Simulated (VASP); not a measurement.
# BN: response to an epitaxial strain

BN, F-43m (no. 216), 8 atoms in the cell. AM05, relaxations at fixed in-plane lattice; PAW potentials N, B (PBE set).

## Input

INCAR.step1:
```
PREC = Accurate
ENCUT = 700
EDIFF = 1E-8
ISMEAR = 0
SIGMA = 0.05
LREAL = F
LASPH = T
NELM = 100
ALGO = Normal
LWAVE = F
LCHARG = F
GGA = AM
IBRION = 2
NSW = 60
ISIF = 3
EDIFFG = -0.002
POTIM = 0.5
KPAR = 4
```

INCAR.step2, as INCAR.step1 but for:
```
- EDIFFG = -0.002
+ EDIFFG = -5E-4
+ LATTICE_CONSTRAINTS = .FALSE. .FALSE. .TRUE.
```

KPOINTS:
```
Automatic mesh
0
Gamma
  8 8 8
  0 0 0
```

POSCAR.step1:
```
BN
1.0
    3.6260020000      0.0000000000      0.0000000000
    0.0000000000      3.6260020000      0.0000000000
    0.0000000000      0.0000000000      3.6260020000
N B
4 4
Direct
    0.2500000000      0.2500000000      0.7500000000
    0.2500000000      0.7500000000      0.2500000000
    0.7500000000      0.2500000000      0.2500000000
    0.7500000000      0.7500000000      0.7500000000
    0.0000000000      0.0000000000      0.0000000000
    0.0000000000      0.5000000000      0.5000000000
    0.5000000000      0.0000000000      0.5000000000
    0.5000000000      0.5000000000      0.0000000000
```

POSCAR.step2:
```
BN
1.0
    3.6049308499      0.0000000000      0.0000000000
    0.0000000000      3.6049308499      0.0000000000
    0.0000000000      0.0000000000      3.6049308499
N B
4 4
Direct
    0.2500000000      0.2500000000      0.7500000000
    0.2500000000      0.7500000000      0.2500000000
    0.7500000000      0.2500000000      0.2500000000
    0.7500000000      0.7500000000      0.7500000000
    0.0000000000      0.0000000000      0.0000000000
    0.0000000000      0.5000000000      0.5000000000
    0.5000000000      0.0000000000      0.5000000000
    0.5000000000      0.5000000000      0.0000000000
```

POSCAR.step4:
```
BN
1.0
    3.5688815414      0.0000000000      0.0000000000
    0.0000000000      3.5688815414      0.0000000000
    0.0000000000      0.0000000000      3.6049308499
N B
4 4
Direct
    0.2500000000      0.2500000000      0.7500000000
    0.2500000000      0.7500000000      0.2500000000
    0.7500000000      0.2500000000      0.2500000000
    0.7500000000      0.7500000000      0.7500000000
    0.0000000000      0.0000000000      0.0000000000
    0.0000000000      0.5000000000      0.5000000000
    0.5000000000      0.0000000000      0.5000000000
    0.5000000000      0.5000000000      0.0000000000
```

POSCAR.step6:
```
BN
1.0
    3.5869061956      0.0000000000      0.0000000000
    0.0000000000      3.5869061956      0.0000000000
    0.0000000000      0.0000000000      3.6049308499
N B
4 4
Direct
    0.2500000000      0.2500000000      0.7500000000
    0.2500000000      0.7500000000      0.2500000000
    0.7500000000      0.2500000000      0.2500000000
    0.7500000000      0.7500000000      0.7500000000
    0.0000000000      0.0000000000      0.0000000000
    0.0000000000      0.5000000000      0.5000000000
    0.5000000000      0.0000000000      0.5000000000
    0.5000000000      0.5000000000      0.0000000000
```

POSCAR.step8:
```
BN
1.0
    3.6229555041      0.0000000000      0.0000000000
    0.0000000000      3.6229555041      0.0000000000
    0.0000000000      0.0000000000      3.6049308499
N B
4 4
Direct
    0.2500000000      0.2500000000      0.7500000000
    0.2500000000      0.7500000000      0.2500000000
    0.7500000000      0.2500000000      0.2500000000
    0.7500000000      0.7500000000      0.7500000000
    0.0000000000      0.0000000000      0.0000000000
    0.0000000000      0.5000000000      0.5000000000
    0.5000000000      0.0000000000      0.5000000000
    0.5000000000      0.5000000000      0.0000000000
```

POSCAR.step10:
```
BN
1.0
    3.6409801584      0.0000000000      0.0000000000
    0.0000000000      3.6409801584      0.0000000000
    0.0000000000      0.0000000000      3.6049308499
N B
4 4
Direct
    0.2500000000      0.2500000000      0.7500000000
    0.2500000000      0.7500000000      0.2500000000
    0.7500000000      0.2500000000      0.2500000000
    0.7500000000      0.7500000000      0.7500000000
    0.0000000000      0.0000000000      0.0000000000
    0.0000000000      0.5000000000      0.5000000000
    0.5000000000      0.0000000000      0.5000000000
    0.5000000000      0.5000000000      0.0000000000
```

Commands (each step's output is kept before the next begins):
```
cat potpaw_PBE.64/N/POTCAR potpaw_PBE.64/B/POTCAR > POTCAR
cp INCAR.step1 INCAR
cp POSCAR.step1 POSCAR
mpirun -np 4 vasp_std > vasp.out
# POSCAR: the relaxed cell with a and b scaled by 1
cp INCAR.step2 INCAR
cp POSCAR.step2 POSCAR
mpirun -np 4 vasp_std > vasp.out
cp CONTCAR POSCAR
mpirun -np 4 vasp_std > vasp.out
# POSCAR: the relaxed cell with a and b scaled by 0.99
cp POSCAR.step4 POSCAR
mpirun -np 4 vasp_std > vasp.out
cp CONTCAR POSCAR
mpirun -np 4 vasp_std > vasp.out
# POSCAR: the relaxed cell with a and b scaled by 0.995
cp POSCAR.step6 POSCAR
mpirun -np 4 vasp_std > vasp.out
cp CONTCAR POSCAR
mpirun -np 4 vasp_std > vasp.out
# POSCAR: the relaxed cell with a and b scaled by 1.005
cp POSCAR.step8 POSCAR
mpirun -np 4 vasp_std > vasp.out
cp CONTCAR POSCAR
mpirun -np 4 vasp_std > vasp.out
# POSCAR: the relaxed cell with a and b scaled by 1.01
cp POSCAR.step10 POSCAR
mpirun -np 4 vasp_std > vasp.out
cp CONTCAR POSCAR
mpirun -np 4 vasp_std > vasp.out
```

## Result

- d ln c / d ln a, c relaxed at each in-plane lattice: -0.46
- Biaxial modulus (GPa): 894

Cells held at set in-plane strains, c relaxed:

| In-plane strain (%) | c (Å) | In-plane stress (GPa, compression positive) | Energy (meV/atom) | Gap on the mesh (eV) |
|---|---|---|---|---|
| -1.0 | 3.6213 | 9.23 | 3.6 | 4.18 |
| -0.5 | 3.6130 | 4.52 | 0.9 | 4.24 |
| 0.0 | 3.6048 | -0.03 | 0.0 | 4.30 |
| 0.5 | 3.5964 | -4.42 | 0.7 | 4.16 |
| 1.0 | 3.5880 | -8.65 | 3.0 | 4.02 |

VASP 6.6.1 took 222 s on 4 cores (Intel Xeon 6975P-C (Granite Rapids)), a shared host.
